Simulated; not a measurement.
Below is a relaxed structure of NbP2. The cell was found from a structure generator's guess, not taken from experiment.

Level of theory: DFT PBE, scalar-relativistic, plane waves, PAW. Cutoff 420 eV, Γ-centred mesh, Gaussian smearing, no spin polarisation.

```yaml
crystal:
  lattice:
    - [8.28232, 0.00000, 0.00000]
    - [-4.14116, 7.17270, 0.00000]
    - [0.00000, 0.00000, 2.58604]
  atoms:
    - { symbol: Nb, position: [0.33333, 0.66667, 0.00000] }
    - { symbol: Nb, position: [0.66667, 0.33333, 0.00000] }
    - { symbol: P, position: [0.50000, 0.00000, 0.00000] }
    - { symbol: P, position: [0.00000, 0.50000, 0.00000] }
    - { symbol: P, position: [0.50000, 0.50000, 0.00000] }
    - { symbol: P, position: [0.00000, 0.00000, 0.00000] }
```

The zero of energy is the elements' standard structures at the same level; no fitted shifts are applied. The references include black phosphorus.

(1) Find its symmetry and describe it.

(2) How far does it lie from the elements in energy?

(3) Is it a metal?

Results:

(1) P6/mmm (No. 191). Conventional cell: a = 8.282 Å, c = 2.586 Å. Nb has 3 P at 2.39 Å and 2 Nb at 2.59 Å; P on a site of symmetry mmm is surrounded by 2 Nb at 2.39 Å and 2 P at 2.59 Å; around P on a site of symmetry 6/mmm lie 2 P at 2.59 Å.

(2) +0.64 eV/atom. A positive value: parting into the elements would lower its energy.

(3) Yes, bands cross the Fermi level on the 6×6×14 mesh.

The last run used a 6×6×14 mesh (in the run's order of axes) for its 6-atom cell and Gaussian smearing of 0.10 eV. The reference form of P is held partly by dispersion forces, which this level lacks. A structure relaxed within its symmetry needn't be a true minimum.

Wall time of the runs with 6 atoms in the input, where recorded: PBE single point (2 runs), 1.9 to 12 s each; PBE cell relaxation (3 runs), 17 to 87 s each. They ran on one thread of AMD EPYC 7B13 (Zen 3). Launch command: `dft run input.yaml --threads 1 --pin off --max-ram 2560MiB --backend cpu --events-out ev --progress --plain --runs-dir out`. This isn't a like-for-like benchmark. The hosts were shared, and the program was a development build.
